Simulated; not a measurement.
A crystal relaxed with r2SCAN has space group P-43m (No. 215) and a = 5.459 Å.

```json
{"atom": "Al", "site": "1a", "x": "0.0000", "y": "0.0000", "z": "0.0000"}
{"atom": "P", "site": "4e", "x": "0.2500", "y": "0.2500", "z": "0.2500"}
{"atom": "Xx", "site": "3c", "x": "0.5000", "y": "0.5000", "z": "0.0000"}
```

The r2SCAN gap is indirect, 1.88 eV (Γ to Γ–X (0.23 of the way from Γ)), below the direct gap of 1.94 eV at Γ–X (0.10 of the way from Γ). The HSE06 gap is indirect, 2.29 eV (Γ to Γ–X (0.23 of the way from Γ)), below the direct gap of 2.31 eV at Γ. Meshes: r2SCAN 6×6×6, HSE06 4×4×4. r2SCAN's ε∞ is 8.8 in all directions.

Problem. Which element is Xx?
A. Tl
B. B
C. In
D. Ga

Solution. D. Xx is Ga: AlGa3P4 as one 8-atom ordering (P-43m) on the zincblende lattice. Al is surrounded by 4 P at 2.36 Å; P is surrounded by 1 Al at 2.36 Å and 3 Ga at 2.36 Å; Ga is surrounded by 4 P at 2.36 Å.

Values at 0 K without nuclear motion; spin polarisation is off, and the phase may be a hypothetical one.

Where an edge lies off the special points, it is a point of the mesh or the k point where a search put PBE's edge or least direct gap, reused for the other functionals, whose own edges may lie a little apart.

The meshes of the hybrids are coarse, so their gaps aren't converged to the digits shown.

Time and hardware: 7 timed runs behind this (inputs of 8 atoms) needed 2.3 to 42 s of wall time each (median 5.3 s), on 4 threads of AMD EPYC 9R45 (Zen 5). Of these: PBE band structure, 2.3 s; r2SCAN single point, 2.7 s; PBE relaxation, 3.5 s; r2SCAN relaxation, 5.3 s; HSE06 single point, 42 s. This isn't a like-for-like benchmark. The hosts were shared with other jobs. The program was a development build.
